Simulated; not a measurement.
All cells: G0W0@PBE, full frequency by contour deformation, all-electron datasets in plane waves (scalar-relativistic, Gaussian nuclei); response cutoff 200 eV, empty bands to 200 eV, primitive cells on a 4×4×4 mesh, no spin-orbit coupling. Band edges are those of the mesh. The mesh is coarse, the sums aren't at the basis limit and many cells are compressed or hypothetical, so the values aren't those of the ambient crystals.

(1) Order these cells by the G0W0 gap between the Kohn-Sham band edges, smallest first.
A. CdS (F-43m), 2 atoms, 24.6 Å³ an atom
B. LiH (Fm-3m), 2 atoms, 8.5 Å³ an atom
C. AlAs (F-43m), 2 atoms, 22.0 Å³ an atom
D. NaCl (Fm-3m), 2 atoms, 15.3 Å³ an atom

Answers

(1) A (1.91 eV), C (2.06 eV), B (4.76 eV), D (9.90 eV).

Model cells at fixed atoms, which needn't be the relaxed known crystals. The mesh overscreens AlAs, CdS strongly, which shrinks the G0W0 correction.
